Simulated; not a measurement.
Computed with DFT PBE, scalar-relativistic, plane waves, PAW, and for the lanthanide a 4f-in-core norm-conserving potential. Settings: cutoff 690 eV, Γ-centred meshes spaced at most about 0.3 Å⁻¹, and about 0.25 Å⁻¹ or finer for metals (2π included), Gaussian smearing. Cells run with spin keep no moment; the others have no spin polarisation.

All energies are static (0 K, no zero-point motion).

Task: Order these relaxed structures of HoNbSe3 by energy, lowest first, with the energy over the lowest of them.
A.

```
CELL_PARAMETERS angstrom
4.87003 0.00000 0.00000
0.00000 4.87003 0.00000
0.00000 0.00000 6.57709
ATOMIC_POSITIONS crystal
Ho 0.00000 0.00000 0.79943
Nb 0.50000 0.50000 0.72612
Se 0.00000 0.50000 0.58198
Se 0.50000 0.50000 0.08310
Se 0.50000 0.00000 0.58198
```

B.

```
CELL_PARAMETERS angstrom
4.69603 0.00000 0.00000
-2.34801 4.06688 0.00000
0.00000 0.00000 7.80493
ATOMIC_POSITIONS crystal
Ho 0.00000 0.00000 0.93022
Nb 0.00000 0.00000 0.28281
Se 0.33333 0.66667 0.16971
Se 0.66667 0.33333 0.16971
Se 0.00000 0.00000 0.59337
```

C.

```
CELL_PARAMETERS angstrom
5.01116 0.00000 0.00000
0.00000 5.01116 0.00000
0.00000 0.00000 5.01116
ATOMIC_POSITIONS crystal
Ho 0.50000 0.50000 0.50000
Nb 0.00000 0.00000 0.00000
Se 0.50000 0.00000 0.00000
Se 0.00000 0.00000 0.50000
Se 0.00000 0.50000 0.00000
```

Result: A (0 meV/atom), C (282 meV/atom), B (627 meV/atom). Forms: A P4mm; C cubic perovskite type, Pm-3m; B P6mm. Counting Se atoms around Ho and Nb (those within 1.25 times the shortest such distance or 1.15 times the sum of covalent radii, 1.27 where that leaves under three; a plus sign parts nearer from farther groups): A has Ho 4, Nb 1+4; C has Ho 12, Nb 6; B has Ho 1+6, Nb 1+6. All come from invented guesses.

Weakly bound directions are ill-defined at this level, which has no dispersion term (P4mm), and this can change margins and order among such cells. Cells relaxed within their symmetry can be saddle points. Some types were kept out of the candidates beforehand, so the set may lack a known form.

The lanthanide is trivalent by construction, without f bands, f moments or other valences.
